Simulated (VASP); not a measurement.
# In3GaN4 (Cm) in VASP: a series of runs, part 3 of 3

VASP 6.6.1. The steps go on from the part before.

## (4) Band structure, LDA

This run uses another cell than the first one, of 13.08 Å³/atom, 0.908 times its volume.

Contents of POSCAR:

```
In3GaN4                                 
1.0
   -1.6648159649      2.8835458338     -0.0000000001
   -5.0130326690     -2.8942757637      0.0084118815
    3.3320932092      0.0014210257      5.4257886305
  In              Ga              N             
     3     1     4
Direct
     0.2567494101791231    0.9226398484152525    0.5134988303581179
     0.7435112047388154    0.4116580149497323    0.4870224194775243
     0.4986807572227727    0.8273718939880242    0.9973615044457003
     0.0001157574689431    0.3373761975024120    0.0002315049379496
     0.9363825962377054    0.5810926403401413    0.8727652024758110
     0.4508767020722099    0.1362787633916251    0.9017534141451110
     0.1753476761032132    0.5155762463278455    0.3506953422053563
     0.6883358959772172    0.0180063950849665    0.3766717819544292
```

Contents of INCAR.step1:

```
SYSTEM = In3GaN4
PREC = Accurate
ENCUT = 300
EDIFF = 1E-6
ISMEAR = 0
SIGMA = 0.02
LREAL = .False.
LASPH = .True.
NELM = 100
ALGO = Normal
ISIF = 2
LWAVE = .False.
LCHARG = .True.
GGA = CA
NBANDS = 46
KPAR = 2
```

Contents of KPOINTS.step1:

```
Automatic mesh
0
Gamma
  5 3 5
  0 0 0
```

Contents of INCAR.step2:

```
SYSTEM = In3GaN4
PREC = Accurate
ENCUT = 300
EDIFF = 1E-6
ISMEAR = 0
SIGMA = 0.05
LREAL = .False.
LASPH = .True.
NELM = 100
ALGO = Normal
ISIF = 2
LWAVE = .False.
LCHARG = .False.
GGA = CA
NBANDS = 46
ICHARG = 11
KPAR = 2
```

Contents of KPOINTS.step2:

```
path GXLTWRX1ZGYSW,L1Y,Y1Z
20
line-mode
reciprocal
 0.0000000000  0.0000000000  0.0000000000  G
 0.5471488353  0.0000000000 -0.2735744176  X

 0.5471488353  0.0000000000 -0.2735744176  X
 0.5471488353 -0.3585534962 -0.0942976695  L

 0.5471488353 -0.3585534962 -0.0942976695  L
 0.5000000000 -0.5000000000  0.0000000000  T

 0.5000000000 -0.5000000000  0.0000000000  T
 0.5000000000 -0.5000000000 -0.2500000000  W

 0.5000000000 -0.5000000000 -0.2500000000  W
 0.5000000000  0.0000000000 -0.5000000000  R

 0.5000000000  0.0000000000 -0.5000000000  R
 0.4528511647  0.0000000000 -0.7264255824  X1

 0.4528511647  0.0000000000 -0.7264255824  X1
 0.0000000000  0.0000000000 -0.5000000000  Z

 0.0000000000  0.0000000000 -0.5000000000  Z
 0.0000000000  0.0000000000  0.0000000000  G

 0.0000000000  0.0000000000  0.0000000000  G
 0.0000000000 -0.6414465038  0.3207232519  Y

 0.0000000000 -0.6414465038  0.3207232519  Y
 0.0000000000 -0.5000000000  0.0000000000  S

 0.0000000000 -0.5000000000  0.0000000000  S
 0.5000000000 -0.5000000000 -0.2500000000  W

 0.4528511647 -0.6414465038  0.0942976695  L1
 0.0000000000 -0.6414465038  0.3207232519  Y

 0.0000000000 -0.3585534962 -0.3207232519  Y1
 0.0000000000  0.0000000000 -0.5000000000  Z
```

Potentials or basis: VASP PAW LDA potentials, release 64 (In_d, Ga_d, N).

Run with:

```sh
$ cat potpaw_LDA.64/In_d/POTCAR potpaw_LDA.64/Ga_d/POTCAR potpaw_LDA.64/N/POTCAR > POTCAR
$ cp INCAR.step1 INCAR
$ cp KPOINTS.step1 KPOINTS
$ mpirun -np 2 vasp_std > vasp.out
$ cp INCAR.step2 INCAR
$ cp KPOINTS.step2 KPOINTS
$ mpirun -np 2 vasp_std > vasp.out
```

OUTCAR:

```text
SYSTEM = In3GaN4
   PREC = Accurate
   ENCUT = 300
   EDIFF = 1E-6
   ISMEAR = 0
   LREAL = .False.
   LASPH = .True.
   NELM = 100
   ISIF = 2
   GGA = CA
   ICHARG = 11

 ion  position               nearest neighbor table
   1  0.257  0.923  0.513-   8 2.05   8 2.05   7 2.08   6 2.11   3 3.27   4 3.28   4 3.28   2 3.33
                             2 3.33   2 3.35   2 3.35   4 3.38   3 3.39   3 3.39
   2  0.744  0.412  0.487-   8 2.05   7 2.08   7 2.08   5 2.10   4 3.27   4 3.27   3 3.31   1 3.33
                             1 3.33   1 3.35   1 3.35   3 3.37   3 3.37   4 3.38
   3  0.499  0.827  0.997-   8 2.06   5 2.09   5 2.09   6 2.13   1 3.27   4 3.30   4 3.30   2 3.31
                             2 3.37   2 3.37   4 3.38   4 3.38   1 3.39   1 3.39
   4  0.000  0.337  0.000-   7 1.90   5 1.91   6 1.96   6 1.96   2 3.27   2 3.27   1 3.28   1 3.28
                             3 3.30   3 3.30   2 3.38   1 3.38   3 3.38   3 3.38
   5  0.936  0.581  0.873-   4 1.91   3 2.09   3 2.09   2 2.10
   6  0.451  0.136  0.902-   4 1.96   4 1.96   1 2.11   3 2.13
   7  0.175  0.516  0.351-   4 1.90   2 2.08   2 2.08   1 2.08
   8  0.688  0.018  0.377-   2 2.05   1 2.05   1 2.05   3 2.06

  LATTYP: Found a base centered monoclinic cell.
 ALAT       =    12.2915283429
 B/A-ratio  =     0.2708883578
 C/A-ratio  =     0.4709388022
 COS(beta)  =    -0.4683713925

  Lattice vectors:

 A1 = (   3.3320932092,   0.0014210257,   5.4257886305)
 A2 = (   1.6672772443,   2.8849668595,   5.4257886304)
 A3 = (  -5.0130326690,  -2.8942757637,   0.0084118815)

Analysis of symmetry for initial positions (statically):
=====================================================================
 Subroutine PRICEL returns:
 Original cell was already a primitive cell.

 Routine SETGRP: Setting up the symmetry group for a
 base centered monoclinic supercell.

 Subroutine GETGRP returns: Found  2 space group operations
 (whereof  2 operations were pure point group operations)
 out of a pool of  4 trial point group operations.

The static configuration has the point symmetry C_1h.

Analysis of symmetry for dynamics (positions and initial velocities):
=====================================================================
 Subroutine PRICEL returns:
 Original cell was already a primitive cell.

 Routine SETGRP: Setting up the symmetry group for a
 base centered monoclinic supercell.

 Subroutine GETGRP returns: Found  2 space group operations
 (whereof  2 operations were pure point group operations)
 out of a pool of  4 trial point group operations.

The dynamic configuration has the point symmetry C_1h.

 Subroutine INISYM returns: Found  2 space group operations
 (whereof  2 operations are pure point group operations),
 and found     1 'primitive' translations

----------------------------------------------------------------------------------------

                                     Primitive cell

  volume of cell :     104.6561

  direct lattice vectors                    reciprocal lattice vectors
    -1.664815965  2.883545834 -0.000000000    -0.150050864  0.260163344  0.092081318
    -5.013032669 -2.894275764  0.008411881    -0.149494468 -0.086310671  0.091830365
     3.332093209  0.001421026  5.425788630     0.000231769  0.000133812  0.184162636

  length of vectors
     3.329631927  5.788557635  6.367262319     0.314132450  0.195527348  0.184162830

[... 70 lines left out ...]
 [... further k-points ...]
   k-points           NKPTS =    260   k-points in BZ     NKDIM =    260   number of bands    NBANDS=     46
   number of dos      NEDOS =    301   number of ions     NIONS =      8
   total plane-waves  NPLWV =  25920
   dimension x,y,z NGX =    20 NGY =   36 NGZ =   36
   dimension x,y,z NGXF=    40 NGYF=   72 NGZF=   72
   ions per type =               3   1   4
   NGX,Y,Z   is equivalent  to a cutoff of   9.99, 10.34,  9.40 a.u.
   NGXF,Y,Z  is equivalent  to a cutoff of  19.97, 20.68, 18.80 a.u.
 SYSTEM =  In3GaN4
   PREC   = accura    normal or accurate (medium, high low for compatibility)
   ISTART =      0    job   : 0-new  1-cont  2-samecut
   ICHARG =     11    charge: 1-file 2-atom 10-const
   ISPIN  =      1    spin polarized calculation?
   LNONCOLLINEAR =      F non collinear calculations
   LSORBIT =      F    spin-orbit coupling
   LASPH  =      T    aspherical Exc in radial PAW
   ENCUT  =  300.0 eV  22.05 Ry    4.70 a.u.   4.70  8.17  8.99*2*pi/ulx,y,z
   NELM   =    100;   NELMIN=  2; NELMDL=  0     # of ELM steps
   EDIFF  = 0.1E-05   stopping-criterion for ELM
   LREAL  =      F    real-space projection
   EDIFFG = 0.1E-04   stopping-criterion for IOM
   NSW    =      0    number of steps for IOM
   IBRION =     -1    ionic relax: 0-MD 1-quasi-New 2-CG
   NFREE  =      0    steps in history (QN), initial steepest desc. (CG)
   ISIF   =      2    stress and relaxation
   ISYM   =      2    0-nonsym 1-usesym 2-fastsym
   POTIM  = 0.5000    time-step for ionic-motion
   TEBEG  =    0.0;   TEEND  =   0.0 temperature during run
   PSTRESS=    0.0 pullay stress
   NELECT =      72.0000    total number of electrons
   NUPDOWN=      -1.0000    fix difference up-down
   EMIN   =  10.00;   EMAX   =-10.00  energy-range for DOS
   EFERMI =   0.00;   METHOD = LEGACY
   ISMEAR =     0;   SIGMA  =   0.05  broadening in eV -4-tet -1-fermi 0-gaus
   EFERMI_NEDOS =   21; number of points for ismear=-14 and -15
   IALGO  =     38    algorithm
   IMIX   =      4    mixing-type and parameters
     AMIX     =   0.40;   BMIX     =  1.00
     AMIX_MAG =   1.60;   BMIX_MAG =  1.00
  volume/ion in A,a.u.               =      13.08        88.28
  Fermi-wavevector in a.u.,A,eV,Ry     =   1.445209  2.731050 28.417541  2.088630
  Thomas-Fermi vector in A             =   2.563417
   LORBIT       =      0    0 simple, 1 ext, 2 COOP (PROOUT), +10 PAW based schemes
   GGA     = CA    functional components
   LHFCALC =     F    Hartree Fock is set to
   AEXX    =    0.0000 exact exchange contribution
   IVDW    =     0    specifies the selected vdW correction
   LEPSILON=     F    determine dielectric tensor
   LRPA    =     F    only Hartree local field effects (RPA)
 non-spin polarized calculation
 Gauss-broadening in eV      SIGMA  =   0.05
  energy-cutoff  :      300.00
  volume of cell :      104.66
 maximum number of plane-waves:      1250
 NGX is ok and might be reduce to    20

 number of electron      71.9999968 magnetization

 Free energy of the ion-electron system (eV)
  ---------------------------------------------------
  ext. energy  EPLUGINS =         0.00000000
  ---------------------------------------------------
  free energy    TOTEN  =       -50.30587417 eV

  energy without entropy =      -50.30587331  energy(sigma->0) =      -50.30587374

 E-fermi :   7.5247     XC(G=0): -11.8524

 val. band max:        7.3912264417   @ k =   0.0000   0.0000  -0.0526
 cond. band min:       7.6537300689   @ k =   0.0000   0.0000   0.0000
 fundamental gap:      0.2625036272
 Fermi energy:         7.5247035609

 k-point     1 :       0.0000    0.0000    0.0000
  band No.  band energies     occupation
      1      -8.3941      2.00000
      2      -8.1468      2.00000
      3      -7.9755      2.00000
      4      -7.8724      2.00000
      5      -6.3535      2.00000
      6      -6.3378      2.00000
[... 1165 lines left out ...]
     45      15.4941      0.00000
     46      15.7494      0.00000

 [... further k-points ...]

------------------------ aborting loop because EDIFF is reached ----------------------------------------

  FORCE on cell =-STRESS in cart. coord.  units (eV):
  Direction    XX          YY          ZZ          XY          YZ          ZX
  --------------------------------------------------------------------------------------
  -------------------------------------------------------------------------------------
  Total       -4.0822903     -3.4030822     -4.1487320     -0.5882114     -0.0867914     -0.1503271
  in kB      -62.4956593    -52.0976833    -63.5128133     -9.0049113     -1.3286873     -2.3013533
  external PRESSURE =     -59.3687186 kB  Pullay stress =       0.0000000 kB

 VOLUME and BASIS-vectors are now :
 -----------------------------------------------------------------------------
  energy-cutoff  :      300.00
  volume of cell :      104.66
      direct lattice vectors                 reciprocal lattice vectors
    -1.664815965  2.883545834 -0.000000000    -0.150050864  0.260163344  0.092081318
    -5.013032669 -2.894275764  0.008411881    -0.149494468 -0.086310671  0.091830365
     3.332093209  0.001421026  5.425788630     0.000231769  0.000133812  0.184162636

 POSITION                                       TOTAL-FORCE (eV/Angst)
 -----------------------------------------------------------------------------------
     -3.34164     -1.92930      2.79390        -0.010965     -0.006331      0.000972
     -1.67866      0.95319      2.64594         0.003007      0.001736      0.004501
     -1.65455     -0.95526      5.41843         0.059027      0.034079      0.010653
     -1.69070     -0.97613      0.00409         0.015187      0.008768     -0.021825
     -1.56381      1.01950      4.74033        -0.045118     -0.026049     -0.035486
      1.57093      0.90698      4.89387         0.019081      0.011016      0.016426
     -1.70797     -0.98610      1.90714         0.021236      0.012260      0.030754
      0.01889      1.93327      2.04389        -0.061454     -0.035481     -0.005994
 -----------------------------------------------------------------------------------
    total drift:                               -0.010780     -0.003581     -0.037669

  FREE ENERGIE OF THE ION-ELECTRON SYSTEM (eV)
  ---------------------------------------------------
  free  energy   TOTEN  =       -50.3058741684 eV

  energy  without entropy=      -50.3058733065  energy(sigma->0) =      -50.30587374
```

Wall time 4.1 min (2 MPI ranks of Intel Xeon Platinum 8488C (Sapphire Rapids), shared host); peak memory 0.48 GiB.

The run converged, but a check on its numbers failed (symmetry, net force, bounds or a known fault of this set-up), so they aren't taken as properties of the crystal.

Caveat: the cutoff lies under the usual one of these potentials, so the numbers hold a large basis-set error; the log is that of the step along the path at fixed density, whose energy, stress, charges and moments have no meaning; spin-orbit coupling is left out, which moves the levels of the heavy elements.
